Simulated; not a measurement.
The elements of this relaxed trial crystal are hidden behind letters.

```
lattice vectors (Å)
   3.7179    0.0000    0.0000
  -1.8589    3.2198    0.0000
   0.0000    0.0000    6.3960
fractional positions
X 0.6667 0.3333 0.7802
X 0.3333 0.6667 0.2198
Z 0.0000 0.0000 0.0000
```

Computed with an electronic-structure code, DFT PBE, scalar-relativistic, plane waves, PAW, and for the lanthanide a 4f-in-core norm-conserving potential. Plane waves to 630 eV, a 12×12×8 mesh through Γ for the 3-atom cell and 0.10 eV Gaussian smearing; no spin polarisation.

| Quantity | Value |
| --- | --- |
| Space group | P-3m1 (No. 164) |
| Conventional cell | a = 3.718 Å, c = 6.396 Å |
| Volume per atom | 25.52 Å³ |
| Density | 7.28 g/cm³ |
| Energy over the elements | +0.08 eV/atom |
| Gap on the 12×12×8 mesh of the 3-atom cell | 0 eV (a metal) |

Energies are uncorrected and count from the elements' standard states at the same level.

Question: X is a lanthanide and Z is a p-block element of period 2. Which elements are they?

Answer: X = Dy, Z = B, so the formula is Dy2B, here in the anti-cadmium iodide type. Density times volume gives a mean mass of 7.28 × 25.52/1.6605 = 111.9 u per atom, and this set has 111.9 u. Among the elements that the hints allow, noble gases aside, only these give it. Dy has 3 B at 2.57 Å, 9 Dy at 3.54–3.72 Å and 3 Dy at 4.18 Å; B is surrounded by 6 Dy at 2.57 Å.

A structure relaxed within its symmetry needn't be a true minimum.

The lanthanide is trivalent by construction, without f bands, f moments or other valences. The reference runs of the other elements, and any phases without the lanthanide, used 420 eV, which shifts energies against them by under 10 meV/atom. The lanthanide's reference is the lowest of its hcp, dhcp and fcc cells.

Wall time of the runs with 3 atoms in the input, where recorded: PBE single point, 2.3 s; PBE cell relaxation (2 runs), 22 to 96 s each. They ran on one thread of Arm Neoverse V2. Launch command: `dft run input.yaml --threads 1 --pin off --max-ram 2560MiB --backend cpu --events-out ev --progress --plain --runs-dir out`. This isn't a like-for-like benchmark. The hosts were shared with other jobs. The program was a development build.
